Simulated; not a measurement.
HfSnO4 on the sites of the cubic fluorite structure (relaxed group R-3m) was relaxed with 3 functionals, cell and atoms free, the symmetry of the start kept (meshes: PBE 8×8×8, r2SCAN 8×8×8, PBEsol 8×8×8). No spin polarisation. The prototype was imposed, so other structures may be more stable.

The PBE result:
```cif
data_structure
_symmetry_space_group_name_H-M 'P 1'
_symmetry_Int_Tables_number 1
_cell_length_a 6.4548
_cell_length_b 6.4548
_cell_length_c 6.4548
_cell_angle_alpha 32.037
_cell_angle_beta 32.037
_cell_angle_gamma 32.037
_cell_volume 67.24
loop_
_atom_site_label
_atom_site_type_symbol
_atom_site_fract_x
_atom_site_fract_y
_atom_site_fract_z
_atom_site_occupancy
Sn1 Sn 0.00000 0.00000 0.00000 1
O1 O 0.12486 0.12486 0.12486 1
O2 O 0.37612 0.37612 0.37612 1
Hf1 Hf 0.50000 0.50000 0.50000 1
O3 O 0.62388 0.62388 0.62388 1
O4 O 0.87514 0.87514 0.87514 1
```

It is trigonal, R-3m (No. 166); a = 3.562 Å, c = 18.355 Å in the conventional setting, 11.21 Å³ an atom. Sn is surrounded by 8 O at 2.20–2.29 Å; O is surrounded by 3 Hf at 2.20 Å and 1 Sn at 2.29 Å; O is surrounded by 3 Sn at 2.20 Å and 1 Hf at 2.27 Å; Hf is surrounded by 8 O at 2.20–2.27 Å.

Task: How does the cell change with PBEsol?

Result: a = 3.525 Å, c = 18.132 Å; the volume differs by -3.3 % from PBE's. Around Sn lie 8 O at 2.18–2.26 Å; around O lie 3 Hf at 2.17 Å and 1 Sn at 2.26 Å; around O lie 3 Sn at 2.18 Å and 1 Hf at 2.25 Å (further sites aren't listed).

Task: What lattice does r2SCAN give?

Result: a = 3.535 Å, c = 18.014 Å; the volume differs by -3.3 % from PBE's. Sn has 8 O at 2.18–2.24 Å; O has 3 Hf at 2.18 Å and 1 Sn at 2.24 Å; O has 3 Sn at 2.18 Å and 1 Hf at 2.24 Å (further sites aren't listed).

Task: Held at the r2SCAN cell, what mean stress does PBE find, and does its sign point to its own minimum?

Result: Yes. PBE +7.63 GPa, and its relaxed volume is +3.5 % from r2SCAN's. Compression counts positive, so a positive stress asks for a larger cell.

Wall-clock times with 6 atoms in the input: PBE band structure, 4.8 s; PBEsol relaxation, 28 s; r2SCAN relaxation, 36 s; PBE relaxation, 38 s. They ran on 2 threads of AMD EPYC 7R13 (Zen 3). Launch command: `dft run input.yaml --threads 2 --pin off --max-ram 29491MiB --backend cpu --events-out ev --progress --plain --runs-dir out`. Each time covers all that its run computed. The hosts were shared, so the times are rough. The program was a development build.
